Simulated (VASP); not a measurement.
# CeO (R-3m) in VASP: notebook, part 2 of 2

VASP 6.6.1. The steps go on from the part before.

## 4. Band structure, r2SCAN, collinear spin, ferromagnetic start

The input, INCAR:

```
ALGO = Normal
EDIFF = 1E-6
ENCUT = 520
ISIF = 2
ISMEAR = -1
ISPIN = 2
LASPH = T
LCHARG = F
LMAXMIX = 6
LMIXTAU = T
LORBIT = 11
LREAL = F
LWAVE = F
MAGMOM = 1 0
METAGGA = R2SCAN
NBANDS = 20
NELM = 100
PREC = Accurate
SIGMA = 0.05
```

The input, KPOINTS:

```
k-points
0
Gamma
  9 9 9
```

The input, POSCAR:

```
CeO
1.0
    1.2318552300      0.7112119500      3.9303922000
   -1.2318552300      0.7112119500      3.9303922000
    0.0000000000     -1.4224239000      3.9303922000
Ce O
1 1
Direct
    0.5000000000      0.5000000000      0.5000000000
    0.0000000000      0.0000000000      0.0000000000
```

The input, KPOINTS_OPT:

```
path GLB1,BZGX,QFP1Z,LP
15
line-mode
reciprocal
 0.0000000000  0.0000000000  0.0000000000  G
 0.5000000000  0.0000000000  0.0000000000  L

 0.5000000000  0.0000000000  0.0000000000  L
 0.5000000000  0.1884957276 -0.1884957276  B1

 0.8115042724  0.5000000000  0.1884957276  B
 0.5000000000  0.5000000000  0.5000000000  Z

 0.5000000000  0.5000000000  0.5000000000  Z
 0.0000000000  0.0000000000  0.0000000000  G

 0.0000000000  0.0000000000  0.0000000000  G
 0.3442478638  0.0000000000 -0.3442478638  X

 0.6557521362  0.3442478638  0.0000000000  Q
 0.5000000000  0.5000000000  0.0000000000  F

 0.5000000000  0.5000000000  0.0000000000  F
 0.6557521362  0.6557521362  0.1884957276  P1

 0.6557521362  0.6557521362  0.1884957276  P1
 0.5000000000  0.5000000000  0.5000000000  Z

 0.5000000000  0.0000000000  0.0000000000  L
 0.8115042724  0.3442478638  0.3442478638  P
```

Potentials or basis: VASP PAW PBE potentials, release 64 (Ce, O).

Started as:

```sh
$ cat potpaw_PBE.64/Ce/POTCAR potpaw_PBE.64/O/POTCAR > POTCAR
$ mpirun -np 1 vasp_std > vasp.out
```

OUTCAR:

```text
EDIFF = 1E-6
   ENCUT = 520
   ISIF = 2
   ISMEAR = -1
   ISPIN = 2
   LASPH = T
   LORBIT = 11
   LREAL = F
   METAGGA = R2SCAN
   NELM = 100
   PREC = Accurate

 ion  position               nearest neighbor table
   1  0.500  0.500  0.500-   2 2.43   2 2.43   2 2.43   2 2.43   2 2.43   2 2.43
   2  0.000  0.000  0.000-   1 2.43   1 2.43   1 2.43   1 2.43   1 2.43   1 2.43

  LATTYP: Found a trigonal (rhomboedric) cell.
 ALAT       =     4.1798651403
 COS(alpha) =     0.8262900079

  Lattice vectors:

 A1 = (   1.2318552300,   0.7112119500,   3.9303922000)
[... 1321 lines left out ...]
 -----------------------------------------------------------------------------
  energy-cutoff  :      520.00
  volume of cell :       20.66
      direct lattice vectors                 reciprocal lattice vectors
     1.231855230  0.711211950  3.930392200     0.405891851  0.234341769  0.084809178
    -1.231855230  0.711211950  3.930392200    -0.405891851  0.234341769  0.084809178
     0.000000000 -1.422423900  3.930392200     0.000000000 -0.468683538  0.084809178

 POSITION                                       TOTAL-FORCE (eV/Angst)
 -----------------------------------------------------------------------------------
      0.00000      0.00000      5.89559         0.000000      0.000000     -0.000000
      0.00000      0.00000      0.00000        -0.000000     -0.000000      0.000000
 -----------------------------------------------------------------------------------
    total drift:                               -0.000000     -0.000000      0.000000

  FREE ENERGIE OF THE ION-ELECTRON SYSTEM (eV)
  ---------------------------------------------------
  free  energy   TOTEN  =       -36.1015349581 eV

  energy  without entropy=      -36.0845406610  energy(sigma->0) =      -36.09303781

 total charge

# of ion       s       p       d       f       tot
--------------------------------------------------
    1        2.151   5.722   2.134   1.662  11.669
    2        1.594   3.453   0.000   0.000   5.047
--------------------------------------------------
tot          3.745   9.176   2.134   1.662  16.716

 magnetization (x)

# of ion       s       p       d       f       tot
--------------------------------------------------
    1        0.002  -0.001   0.026   0.098   0.124
    2        0.001  -0.007   0.000   0.000  -0.006
--------------------------------------------------
tot          0.002  -0.008   0.026   0.098   0.118
```

OSZICAR:

```text
N       E                     dE             d eps       ncg     rms          rms(c)
DAV:   1     0.809352037086E+02    0.80935E+02   -0.76722E+03  7868   0.129E+03
DAV:   2    -0.327744291543E+02   -0.11371E+03   -0.93312E+02  7104   0.226E+02
DAV:   3    -0.423101493424E+02   -0.95357E+01   -0.91473E+01  7564   0.718E+01
[... 25 lines left out ...]
       N       E                     dE             ncg
DAV:   1     0.239791012137E+05   -0.35530E+05     4648
DAV:   2     0.185586039354E+05   -0.54205E+04     4192
DAV:   3     0.181031875973E+05   -0.45542E+03     4372
DAV:   4     0.180722176761E+05   -0.30970E+02     6772
DAV:   5     0.180719687637E+05   -0.24891E+00     5132
DAV:   6     0.180719611384E+05   -0.76253E-02     6264
DAV:   7     0.180719610762E+05   -0.62125E-04     4668
DAV:   8     0.180719610705E+05   -0.57685E-05     3424
DAV:   9     0.180719610703E+05   -0.18159E-06     2532
```

stdout:

```text
POSCAR found type information on POSCAR CeO
 POSCAR found :  2 types and       2 ions
 scaLAPACK will be used
 -----------------------------------------------------------------------------
|                                                                             |
|                                                                             |
|     You enforced a specific xc type in the INCAR file but a different       |
|     I HOPE YOU KNOW WHAT YOU ARE DOING!                                     |
|                                                                             |
 -----------------------------------------------------------------------------

 LDA part: xc-table for (None), standard interpolation
 POSCAR, INCAR and KPOINTS ok, starting setup
 FFT: planning ... GRIDC
 FFT: planning ... GRID_SOFT
 FFT: planning ... GRID
 WAVECAR not read
 entering main loop
 Start KPOINTS_OPT (optional k-point list driver)
k-point batch [1-85\135]
k-point batch [86-135\135]
```

It took 13 min on 1 thread of Intel Xeon Platinum 8559C (Emerald Rapids), shared host; peak memory 0.27 GiB.

What came out:

```yaml
Free_energy: -36.1015 eV
Pressure: 129.6 GPa
Band_gap_along_the_path: none (metal or under the smearing width)
Net_moment: 0.11 μB per cell
Site_moments: Ce +0.12; O -0.01 μB
Valence_electrons_inside_the_program's_atomic_spheres: Ce 11.67; O 5.05
```

Stress tensor (GPa, compression positive):
```
215.56   0.00   0.00
  0.00 215.56   0.00
  0.00   0.00 -42.41
```

Levels at the corners of the path, in eV from the Fermi level:
Spin up:
```tsv
point	band 5	band 6	band 7	band 8	band 9	band 10	band 11	band 12	band 13	band 14
Γ	-11.03	-3.02	-1.34	-0.93	-0.93	0.47	1.61	1.61	1.74	2.72
L	-15.28	-8.23	-6.14	-3.50	-2.21	-0.16	0.86	1.05	2.42	2.47
L	-15.28	-8.23	-6.14	-3.50	-2.21	-0.16	0.86	1.05	2.42	2.47
B1	-16.50	-6.15	-4.69	-4.42	-0.17	0.20	0.75	1.30	2.08	2.24
B	-16.50	-6.15	-4.69	-4.42	-0.17	0.20	0.75	1.30	2.08	2.24
Z	-11.01	-5.94	-2.34	-0.92	-0.92	0.42	1.09	1.09	2.40	2.55
Z	-11.01	-5.94	-2.34	-0.92	-0.92	0.42	1.09	1.09	2.40	2.55
Γ	-11.03	-3.02	-1.34	-0.93	-0.93	0.47	1.61	1.61	1.74	2.72
Γ	-11.03	-3.02	-1.34	-0.93	-0.93	0.47	1.61	1.61	1.74	2.72
X	-16.59	-6.12	-5.28	-4.15	-0.19	0.24	0.91	1.27	2.05	2.20
Q	-16.59	-6.12	-5.28	-4.15	-0.19	0.24	0.91	1.27	2.05	2.20
F	-15.36	-5.42	-3.82	-3.61	-1.76	-0.97	0.20	1.32	2.01	2.53
F	-15.36	-5.42	-3.82	-3.61	-1.76	-0.97	0.20	1.32	2.01	2.53
P1	-15.31	-6.01	-4.57	-3.66	-1.86	-0.23	0.13	1.23	2.21	2.57
P1	-15.31	-6.01	-4.57	-3.66	-1.86	-0.23	0.13	1.23	2.21	2.57
Z	-11.01	-5.94	-2.34	-0.92	-0.92	0.42	1.09	1.09	2.40	2.55
L	-15.28	-8.23	-6.14	-3.50	-2.21	-0.16	0.86	1.05	2.42	2.47
P	-15.31	-6.01	-4.57	-3.66	-1.86	-0.23	0.13	1.23	2.21	2.57
```
Spin down:
| point | band 7 | band 8 | band 9 | band 10 | band 11 | band 12 |
| --- | --- | --- | --- | --- | --- | --- |
| Γ | -1.36 | -0.93 | -0.93 | 0.57 | 1.68 | 1.68 |
| L | -6.14 | -3.44 | -2.22 | -0.07 | 0.91 | 1.19 |
| L | -6.14 | -3.44 | -2.22 | -0.07 | 0.91 | 1.19 |
| B1 | -4.68 | -4.42 | -0.10 | 0.40 | 0.81 | 1.35 |
| B | -4.68 | -4.42 | -0.10 | 0.40 | 0.81 | 1.35 |
| Z | -2.36 | -0.92 | -0.92 | 0.53 | 1.19 | 1.19 |
| Z | -2.36 | -0.92 | -0.92 | 0.53 | 1.19 | 1.19 |
| Γ | -1.36 | -0.93 | -0.93 | 0.57 | 1.68 | 1.68 |
| Γ | -1.36 | -0.93 | -0.93 | 0.57 | 1.68 | 1.68 |
| X | -5.28 | -4.15 | -0.11 | 0.44 | 0.97 | 1.32 |
| Q | -5.28 | -4.15 | -0.11 | 0.44 | 0.97 | 1.32 |
| F | -3.76 | -3.61 | -1.76 | -0.91 | 0.28 | 1.46 |
| F | -3.76 | -3.61 | -1.76 | -0.91 | 0.28 | 1.46 |
| P1 | -4.56 | -3.60 | -1.86 | -0.17 | 0.21 | 1.38 |
| P1 | -4.56 | -3.60 | -1.86 | -0.17 | 0.21 | 1.38 |
| Z | -2.36 | -0.92 | -0.92 | 0.53 | 1.19 | 1.19 |
| L | -6.14 | -3.44 | -2.22 | -0.07 | 0.91 | 1.19 |
| P | -4.56 | -3.60 | -1.86 | -0.17 | 0.21 | 1.38 |

Caveat: the magnetic or orbital state may not be the lowest; the pressure on the cell as given is tens of GPa; the PAW data sets were made with another functional, which shifts forces and pressure a little; spin-orbit coupling is left out, which moves the levels of the heavy elements; without U or exact exchange the f levels are misplaced, which can close gaps and shift moments and volumes.

## 5. Single point, PBE+U, collinear spin, ferromagnetic start

The input, INCAR:

```
SYSTEM = CeO
PREC = Accurate
ENCUT = 520
EDIFF = 1E-7
ISMEAR = 0
SIGMA = 0.05
LREAL = .FALSE.
LASPH = .TRUE.
NELM = 100
ALGO = Fast
ISIF = 2
LWAVE = .FALSE.
LCHARG = .FALSE.
ISPIN = 2
MAGMOM = 1 0
LORBIT = 11
LMAXMIX = 6
LDAU = .TRUE.
LDAUTYPE = 2
LDAUL = 3 -1
LDAUU = 8 0
LDAUJ = 0 0
LDAUPRINT = 1
GGA = PE
NBANDS = 20
```

The input, KPOINTS:

```
Automatic mesh
0
G
  9 9 9
  0 0 0
```

POSCAR is that of step 4.

Started as:

```sh
$ cat potpaw_PBE.64/Ce/POTCAR potpaw_PBE.64/O/POTCAR > POTCAR
$ mpirun -np 1 vasp_std > vasp.out
```

It took 5 min on 1 thread of Intel Xeon Platinum 8559C (Emerald Rapids), shared host; peak memory 0.27 GiB.

Results (log left out):

| Item | Value |
| --- | --- |
| Free energy | -5.0059 eV |
| Pressure | 178.6 GPa |
| Band gap on the k mesh | none (metal or under the smearing width) |
| Net moment | 0.00 μB per cell |
| Valence electrons inside the program's atomic spheres | Ce 11.40; O 5.04 |

Stress tensor (GPa, compression positive):
```
277.81   0.00   0.00
  0.00 277.81   0.00
  0.00   0.00 -19.71
```

Levels at points of the mesh, in eV from the Fermi level:
Spin up:
| k point | band 6 | band 7 | band 8 | band 9 | band 10 | band 11 | band 12 | band 13 |
| --- | --- | --- | --- | --- | --- | --- | --- | --- |
| (0.00, 0.00, 0.00) | -3.34 | -1.79 | -0.59 | -0.59 | 0.42 | 1.80 | 2.03 | 2.03 |
Spin down:
```
           k point  band 5  band 6  band 7  band 8  band 9  band 10  band 11  band 12  band 13  band 14
(0.00, 0.00, 0.00)  -12.00   -3.34   -1.79   -0.59   -0.59     0.42     1.80     2.03     2.03     2.68
```

Eigenvalues of the final occupation matrices:
| site | spin | trace | eigenvalues |
| --- | --- | --- | --- |
| site 1 f | 1 | 0.64 | 0.03 0.03 0.03 0.06 0.07 0.07 0.35 |
| site 1 f | 2 | 0.64 | 0.03 0.03 0.03 0.06 0.07 0.07 0.35 |

Caveat: the magnetic or orbital state may not be the lowest; the pressure on the cell as given is tens of GPa; spin-orbit coupling is left out, which moves the levels of the heavy elements. The state reached can hang on the start; a lower one may exist.

## 6. Single point, PBE+U, collinear spin, ferrimagnetic start

The input, INCAR:

```
SYSTEM = CeO
  ALGO = Fast
  EDIFF = 1E-6
  ENCUT = 520
  GGA = PE
  ISIF = 2
  ISMEAR = 0
  ISPIN = 2
  LASPH = .TRUE.
  LCHARG = .FALSE.
  LDAU = .TRUE.
  LDAUJ = 0 0
  LDAUL = 3 -1
  LDAUPRINT = 1
  LDAUTYPE = 2
  LDAUU = 8 0
  LMAXMIX = 6
  LORBIT = 11
  LREAL = .FALSE.
  LWAVE = .FALSE.
  MAGMOM = 1 -0.5 0 0
  NELM = 150
  PREC = Accurate
  SIGMA = 0.05
```

The input, KPOINTS:

```
k-points
0
G
  5 8 9
  0 0 0
```

The input, POSCAR:

```
CeO
1.0
    0.0000000000      1.4224239000      7.8607844000
   -2.4637104600      0.0000000000      0.0000000000
    0.0000000000     -1.4224239000      3.9303922000
Ce O
2 2
Direct
    0.5000000000      0.0000000000      0.5000000000
    0.0000000000      0.5000000000      0.5000000000
    0.0000000000      0.0000000000      0.0000000000
    0.5000000000      0.5000000000      0.0000000000
```

Potentials or basis: VASP PAW PBE potentials, release 64 (Ce, O).

Started as:

```sh
$ cat potpaw_PBE.64/Ce/POTCAR potpaw_PBE.64/O/POTCAR > POTCAR
$ mpirun -np 1 vasp_std > vasp.out
```

OUTCAR:

```text
SYSTEM = CeO
   EDIFF = 1E-6
   ENCUT = 520
   GGA = PE
   ISIF = 2
   ISMEAR = 0
   ISPIN = 2
   LASPH = .TRUE.
   LORBIT = 11
   LREAL = .FALSE.
   NELM = 150
   PREC = Accurate

 ion  position               nearest neighbor table
   1  0.500  0.000  0.500-   4 2.43   4 2.43   4 2.43   4 2.43   3 2.43   3 2.43   2 2.46   2 2.46
                             2 2.46   2 2.46
   2  0.000  0.500  0.500-   3 2.43   3 2.43   3 2.43   3 2.43   4 2.43   4 2.43   1 2.46   1 2.46
                             1 2.46   1 2.46
   3  0.000  0.000  0.000-   2 2.43   2 2.43   2 2.43   2 2.43   1 2.43   1 2.43
   4  0.500  0.500  0.000-   1 2.43   1 2.43   1 2.43   1 2.43   2 2.43   2 2.43

  LATTYP: Found a simple monoclinic cell.
 ALAT       =     4.1798651410
 B/A-ratio  =     0.5894234328
 C/A-ratio  =     1.0209113347
 COS(beta)  =    -0.3403037782

  Lattice vectors:
[... 1525 lines left out ...]

  FORCE on cell =-STRESS in cart. coord.  units (eV):
  Direction    XX          YY          ZZ          XY          YZ          ZX
  --------------------------------------------------------------------------------------
  -------------------------------------------------------------------------------------
  Total       72.1517411     71.9917965     -5.3228615      0.0000000     -0.0472241      0.0000000
  in kB     2797.5737604   2791.3721534   -206.3858377      0.0000000     -1.8310416      0.0000000
  external PRESSURE =    1794.1866920 kB  Pullay stress =       0.0000000 kB

 VOLUME and BASIS-vectors are now :
 -----------------------------------------------------------------------------
  energy-cutoff  :      520.00
  volume of cell :       41.32
      direct lattice vectors                 reciprocal lattice vectors
     0.000000000  1.422423900  7.860784400     0.000000000  0.234341769  0.084809178
    -2.463710460  0.000000000  0.000000000    -0.405891851  0.000000000  0.000000000
     0.000000000 -1.422423900  3.930392200     0.000000000 -0.468683538  0.084809178

 POSITION                                       TOTAL-FORCE (eV/Angst)
 -----------------------------------------------------------------------------------
      0.00000      0.00000      5.89559         0.000000      0.000000     -0.000000
     -1.23186     -0.71121      1.96520         0.000000     -0.000000      0.000000
      0.00000      0.00000      0.00000         0.000000      0.000000      0.000000
     -1.23186      0.71121      3.93039         0.000000      0.000000      0.000000
 -----------------------------------------------------------------------------------
    total drift:                               -0.000000      0.000000      0.000000

  FREE ENERGIE OF THE ION-ELECTRON SYSTEM (eV)
  ---------------------------------------------------
  free  energy   TOTEN  =       -10.0113853446 eV

  energy  without entropy=      -10.0097707390  energy(sigma->0) =      -10.01057804

 total charge

# of ion       s       p       d       f       tot
--------------------------------------------------
    1        2.077   5.744   2.356   1.229  11.407
    2        2.077   5.744   2.356   1.229  11.407
    3        1.590   3.455   0.000   0.000   5.045
    4        1.590   3.455   0.000   0.000   5.045
--------------------------------------------------
tot          7.335  18.398   4.712   2.458  32.904

 magnetization (x)

# of ion       s       p       d       f       tot
--------------------------------------------------
    1       -0.000  -0.000  -0.000  -0.004  -0.004
    2        0.000   0.000   0.000   0.004   0.004
    3       -0.000  -0.000   0.000   0.000  -0.000
    4        0.000   0.000   0.000   0.000   0.000
--------------------------------------------------
tot          0.000  -0.000   0.000   0.000   0.000
```

OSZICAR:

```text
N       E                     dE             d eps       ncg     rms          rms(c)
DAV:   1     0.419186344510E+03    0.41919E+03   -0.15014E+04 10304   0.227E+03
DAV:   2     0.785064157218E+02   -0.34068E+03   -0.33421E+03 14104   0.435E+02
[... 13 lines left out ...]
RMM:  72    -0.100113821586E+02   -0.94527E-05   -0.11610E-04 10608   0.351E-02    0.666E-02
RMM:  73    -0.100113864222E+02   -0.42636E-05   -0.77075E-05  9866   0.314E-02    0.680E-02
RMM:  74    -0.100113860490E+02    0.37317E-06   -0.17508E-05  9536   0.187E-02    0.662E-02
RMM:  75    -0.100113843408E+02    0.17082E-05   -0.23919E-05  9842   0.249E-02    0.677E-02
RMM:  76    -0.100113858602E+02   -0.15194E-05   -0.82468E-06  8890   0.176E-02    0.640E-02
RMM:  77    -0.100113853446E+02    0.51554E-06   -0.56234E-06  8173   0.133E-02
   1 F= -.10011385E+02 E0= -.10010578E+02  d E =-.161461E-02  mag=     0.0000
```

Run time: 14 min. Hardware: 1 thread of Intel Xeon Platinum 8559C (Emerald Rapids), shared host; peak memory 0.36 GiB.

Results:

```yaml
Free_energy: -10.0114 eV
Pressure: 179.4 GPa
Band_gap_on_the_k_mesh: none (metal or under the smearing width)
Net_moment: 0.00 μB per cell
Valence_electrons_inside_the_program's_atomic_spheres: Ce 11.41; O 5.04
```

Levels at points of the mesh, in eV from the Fermi level:
Spin up:
```csv
k point,band 16,band 17,band 18,band 19,band 20,band 21
"(0.00, 0.00, 0.00)",-1.67,-1.41,-0.51,-0.51,0.52,2.01
"(0.00, 0.50, 0.00)",-2.49,0.48,0.50,1.08,1.08,1.40
```
Spin down:
| k point | band 14 | band 15 | band 16 | band 17 | band 18 | band 19 | band 20 | band 21 | band 22 |
| --- | --- | --- | --- | --- | --- | --- | --- | --- | --- |
| (0.00, 0.00, 0.00) | -3.16 | -2.01 | -1.67 | -1.41 | -0.51 | -0.51 | 0.52 | 1.70 | 2.12 |
| (0.00, 0.50, 0.00) | -6.00 | -2.49 | -2.49 | 0.48 | 0.50 | 1.08 | 1.08 | 1.39 | 1.40 |

Eigenvalues of the final occupation matrices:
| site | spin | trace | eigenvalues |
| --- | --- | --- | --- |
| site 1 f | 1 | 0.63 | 0.03 0.03 0.03 0.07 0.07 0.07 0.33 |
| site 1 f | 2 | 0.63 | 0.03 0.03 0.03 0.07 0.07 0.07 0.33 |
| site 2 f | 1 | 0.63 | 0.03 0.03 0.03 0.07 0.07 0.07 0.33 |
| site 2 f | 2 | 0.63 | 0.03 0.03 0.03 0.07 0.07 0.07 0.33 |

Caveat: the magnetic or orbital state may not be the lowest; the pressure on the cell as given is tens of GPa; spin-orbit coupling is left out, which moves the levels of the heavy elements.

## 7. Summary

```csv
task,level,spin,U,k mesh,smearing,supercell matrix,gap on the mesh (eV),pressure (GPa),moment (μB)
band structure,r2SCAN,"collinear, ferromagnetic start",-,9 × 9 × 9,fermi-dirac 0.05 eV,-,-,129.6,0.11
single point,PBE+U,"collinear, ferromagnetic start",Ce f U = 8 eV,9 × 9 × 9,gaussian 0.05 eV,-,none,178.6,0.00
single point,PBE+U,"collinear, ferrimagnetic start",Ce f U = 8 eV,5 × 8 × 9,gaussian 0.05 eV,"[1, 1, 0, -1, 1, 0, 0, 0, 1]",none,179.4,0.00
```

Alike in all rows: potentials or basis VASP PAW PBE potentials, release 64 (Ce, O); cell as given; cutoff (eV) 520.

The pressure there spans 129.6 GPa (r2SCAN) to 179.4 GPa (PBE+U); a positive pressure means that this level wants a larger cell, a negative one a smaller.

Caveats: the magnetic or orbital state may not be the lowest; the pressure on the cell as given is tens of GPa; spin-orbit coupling is left out, which moves the levels of the heavy elements; the PAW data sets were made with another functional, which shifts forces and pressure a little (some runs); without U or exact exchange the f levels are misplaced, which can close gaps and shift moments and volumes (some runs).

Absolute energies hang on the potentials; compare differences alone.
